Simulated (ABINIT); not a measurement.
The system is TePt.

```
Pt Te
1.0
     3.95488    0.00000    0.00000
    -1.97744    3.42502    0.00000
     0.00000    0.00000    3.85976
Pt Te
1 1
Direct
  0.00000 0.00000 0.00000
  0.66667 0.33333 0.50000
```

Measurements of this composition are mostly on another form, of space group No. 166.

* Program: ABINIT 10.8.3 (patched build)
* Task: single point
* Functional: PBE
* Potentials or basis: JTH PAW PBE v2.0
* Cutoff: 435 eV
* k mesh: 8 × 8 × 7
* Occupations: fermi-dirac, width 0.05 eV
* Spin: no spin polarisation

On this cell: pressure -11.1 GPa; largest force under 0.003 eV/Å; band gap on the k mesh none (metal or under the smearing width).

The same run follows on a disturbed copy (atoms moved at random, drawn with an rms of 0.05 Å):

```
Pt Te
1.0
     3.95488    0.00000    0.00000
    -1.97744    3.42502    0.00000
     0.00000    0.00000    3.85976
Pt Te
1 1
Direct
  0.00851 0.00330 0.98629
  0.65133 0.32939 0.50546
```

Question: What changes?

Answer: The energy (extrapolated to zero smearing) moves by -4.1 meV/atom; pressure -10.9 GPa; largest force 0.135 eV/Å; band gap on the k mesh none (metal or under the smearing width).

Forces in eV/Å, atoms in the order of the input:
```
Pt   0.087  0.022 -0.100
Te  -0.087 -0.022  0.100
```

Stress tensor (GPa, compression positive):
```
 -9.37  -0.57  -0.22
 -0.57  -9.14  -0.09
 -0.22  -0.09 -14.08
```

The energy falls, though the first cell shows no forces: that form is unstable against this distortion, unless noise or another electronic state is at work.

Time and hardware: of two timed runs behind this (PBE single point; inputs of 2 atoms), the shorter needed 22 s of wall time and the longer 1.8 min, on one thread of Arm Neoverse V1. Launch command: `abinit run.abi > log 2>&1`. The hosts were shared with other jobs.
